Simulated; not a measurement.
Method: DFT PBE, scalar-relativistic, plane waves, PAW. Settings: cutoff 420 eV, Γ-centred meshes spaced at most about 0.3 Å⁻¹, and about 0.25 Å⁻¹ or finer for metals (2π included), Gaussian smearing. No spin polarisation.

All energies are static (0 K, no zero-point motion).

Compare these two cells of B₂Pd₃Pt, each relaxed at this level.

1.

```
CELL_PARAMETERS angstrom
0.00000 3.77724 3.89296
2.47261 0.00000 3.89296
2.47261 3.77724 0.00000
ATOMIC_POSITIONS crystal
B 0.50484 0.50484 0.99516
B 0.00484 0.00484 0.49516
Pd 0.92465 0.92465 0.07536
Pd 0.07031 0.42678 0.57322
Pd 0.42678 0.07031 0.92969
Pt 0.56860 0.56860 0.43140
```

2.

```
CELL_PARAMETERS angstrom
4.73862 0.00000 0.00000
0.00000 3.18721 0.00000
-0.08744 0.00000 5.17776
ATOMIC_POSITIONS crystal
B 0.00290 0.00000 0.00348
B 0.49281 0.50000 0.49595
Pd 0.24364 0.50000 0.84249
Pd 0.75605 0.50000 0.15560
Pd 0.74781 0.00000 0.65891
Pt 0.25678 0.00000 0.34356
```

Problem. Which is lower in energy, and by how much?

Solution. Cell 2 is lower, by 211 meV/atom. Cell 1 has space group Fmm2 (No. 42), 12.1 Å³/atom and no gap on its mesh; cell 2 has space group Pm (No. 6), 13.0 Å³/atom and no gap. Counting B atoms around Pd and Pt (those within 1.25 times the shortest such distance or 1.15 times the sum of covalent radii, 1.27 where that leaves under three), cell 1 has Pd 4, Pt 4 and cell 2 has Pd 3, Pt 3. The lower one is the more open, so pressure narrows the difference. In cell 1, around B lie 2 Pt at 2.31 Å, 6 Pd at 2.33–2.41 Å and 2 B at 2.47 Å; Pd on a site of symmetry mm2 is surrounded by 4 B at 2.34 Å, 3 Pt at 2.71–2.77 Å, 4 Pd at 2.79–2.86 Å and 4 Pd at 3.13 Å; Pt is surrounded by 4 B at 2.31 Å, 7 Pd at 2.71–2.83 Å and 4 Pd at 3.14 Å; 1 more site not described. In cell 2, B on its first site has 1 Pt at 2.12 Å and 5 Pd at 2.14 Å; Pd on its first site has 3 B at 2.14–2.16 Å, 8 Pd at 2.85–3.19 Å and 4 Pt at 3.04 Å; Pt has 3 B at 2.09–2.12 Å, 10 Pd at 2.82–3.04 Å and 2 Pt at 3.19 Å; 3 more sites not described. Both come from invented guesses.

Spin–orbit coupling, which can matter for Pt, is left out. Cells relaxed within their symmetry can be saddle points.
